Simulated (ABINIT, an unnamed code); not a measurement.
This is a calculation of PtS for the unnamed code. The cell comes from a database or a generator and needn't be the stable form of this composition.

The input input.yaml:

```yaml
crystal:
  lattice:
    - [0.0, 2.66755018, 2.66755018]
    - [2.66755018, 0.0, 2.66755018]
    - [2.66755018, 2.66755018, 0.0]
  atoms:
    - { symbol: Pt, position: [0.5, 0.5, 0.5] }
    - { symbol: S, position: [0.0, 0.0, 0.0] }
hamiltonian:
  xc: pbe
  pseudopotentials: { kind: paw, paw: { folder: soft_1 } }
kpoints:
  mp_grid: { grid: [9, 9, 9] }
scf:
  occupations: { method: fermi_dirac, width: 0.05 }
output:
  forces: true
  stress: true
  eigenvalues: true
```

Potentials or basis: unnamed-code PAW soft_1.

Run with:

```sh
$ dft run input.yaml --threads 1 --pin off --max-ram 3584MiB --backend cpu --events-out ev --progress --plain --runs-dir out
```

Question: Set up the same calculation for ABINIT 10.8.3 (patched build). Potentials or basis there: JTH PAW PBE v2.0, cutoff 544 eV.

Answer: As run (cutoffs and basis follow the program's own potentials, and thresholds, step limits or extra output files can differ):

run.abi

```
# Pseudopotentials
pp_dirpath "./"
pseudos "Pt.GGA_PBE-JTH.xml, S.GGA_PBE-JTH.xml"

# Structure
structure "poscar:POSCAR"
natom 2

# Plane-wave basis
ecut 20.0
pawecutdg 40.0
pawxcdev 0

# k points
kptopt 1
ngkpt 9 9 9
nshiftk 1
shiftk 0.0 0.0 0.0

# Exchange and correlation
ixc 11

# Bands and occupations
nband 12
occopt 3
tsmear 0.00183747

# SCF cycle
nstep 100
tolvrs 1.0e-9

# Output
iomode 3
prtwf 0
prtden 0
prteig 0
prtebands 0
```

Contents of POSCAR:

```
PtS
1.0
    0.0000000000      2.6675501800      2.6675501800
    2.6675501800      0.0000000000      2.6675501800
    2.6675501800      2.6675501800      0.0000000000
Pt S
1 1
Direct
    0.5000000000      0.5000000000      0.5000000000  Pt
    0.0000000000      0.0000000000      0.0000000000  S
```

Potentials or basis: JTH PAW PBE v2.0.

Command:

```bash
$ abinit run.abi > log 2>&1
```

Both were run:

|  | unnamed code | ABINIT |
| --- | --- | --- |
| Pressure | -16.1 GPa | -16.2 GPa |

The unnamed code's pressure holds a Pulay term of +0.04 GPa for its cutoff of 420 eV, which the other run lacks.

The potentials hold 24 and 16 valence electrons a cell.

Where the unnamed code's input types no cutoff or centring, it takes its own default and a Γ-centred mesh.

The cell lies far from this level's equilibrium.

Pressure is positive in compression.

Wall time with 2 atoms in the input: PBE single point in the unnamed code, 1.9 s on one thread of Intel Xeon at 2.3 GHz. The hosts were shared, so the times are rough. The unnamed code was a development build.
